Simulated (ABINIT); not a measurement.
Set up this calculation in ABINIT 10.8.3 (patched build), as the native input.

| Quantity | Value |
| --- | --- |
| Task | single point |
| Functional | PBE |
| Potentials or basis | JTH PAW PBE v2.0 |
| Cutoff | 463 eV |
| k mesh | 10 × 10 × 5 |
| Occupations | fermi-dirac, width 0.05 eV |
| Spin | no spin polarisation |
| Fine-grid cutoff | 925.187 eV |

The structure of ZrAs lies in POSCAR:

```
ZrAs
1.0
    3.1038000000      0.0000000000      0.0000000000
   -1.5519000000      2.6879700000      0.0000000000
    0.0000000000      0.0000000000      5.4010800000
Zr As
1 1
Direct
    0.0000000000      0.0000000000      0.0000000000  Zr
    0.0000000000      0.0000000000      0.5000000000  As
```

The cell was built by a generator and needn't be a form met in nature.

The input as run:

run.abi

```
pp_dirpath "./"
pseudos "Zr.GGA_PBE-JTH.xml, As.GGA_PBE-JTH.xml"

structure "poscar:POSCAR"
natom 2

ecut 462.593566 eV
pawecutdg 34.0
pawxcdev 0

kptopt 1
ngkpt 10 10 5
nshiftk 1
shiftk 0.0 0.0 0.0

ixc 11

nband 18
occopt 3
tsmear 0.05 eV

nstep 100
tolvrs 1.0e-9

iomode 3
prtwf 0
prtden 0
prteig 0
prtebands 0
enunit 1
```

Potentials or basis: JTH PAW PBE v2.0.

Launch:

```sh
$ abinit run.abi > log 2>&1
```

Results of the run:

| Item | Value |
| --- | --- |
| Pressure | 0.0 GPa |
| Band gap on the k mesh | none (metal or under the smearing width) |
| Valence electrons inside the program's atomic spheres | Zr 9.06; As 12.57 |

It took 27 s on 1 thread of Arm Neoverse V1 (shared host), peak memory 0.11 GiB.
